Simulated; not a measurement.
Crystal: HO2, fluorite type, 3 atoms in the cell.

Method: development build, r²SCAN, all-electron LAPW, point nucleus.

k-mesh 14×14×14 Γ-centred; Fermi–Dirac smearing of 0.1 eV; no spin polarisation.

The fit to the energies gives V₀ = 6.204 Å³/atom (a₀ = 4.207 Å), B₀ = 176 GPa, B₀′ = 4.33.

Task: What pressure does the program print at V = 6.050 Å³/atom, and how far above the lowest computed point (V = 6.241 Å³/atom) does the energy lie?

Result: 4.67 GPa and 2.07 meV/atom. All points:

```json
{"V (Å³/atom)": "5.859", "a (Å)": "4.1273", "E − E(min) (meV/atom)": "11.54", "P (GPa)": "11.39"}
{"V (Å³/atom)": "6.050", "a (Å)": "4.1717", "E − E(min) (meV/atom)": "2.07", "P (GPa)": "4.67"}
{"V (Å³/atom)": "6.241", "a (Å)": "4.2151", "E − E(min) (meV/atom)": "0.00", "P (GPa)": "-1.04"}
{"V (Å³/atom)": "6.432", "a (Å)": "4.2577", "E − E(min) (meV/atom)": "4.20", "P (GPa)": "-5.88"}
{"V (Å³/atom)": "6.623", "a (Å)": "4.2994", "E − E(min) (meV/atom)": "13.73", "P (GPa)": "-9.98"}
```

This cubic structure is a model: it isn't the usual form of the substance at ambient conditions, and such phases are metastable or hypothetical.
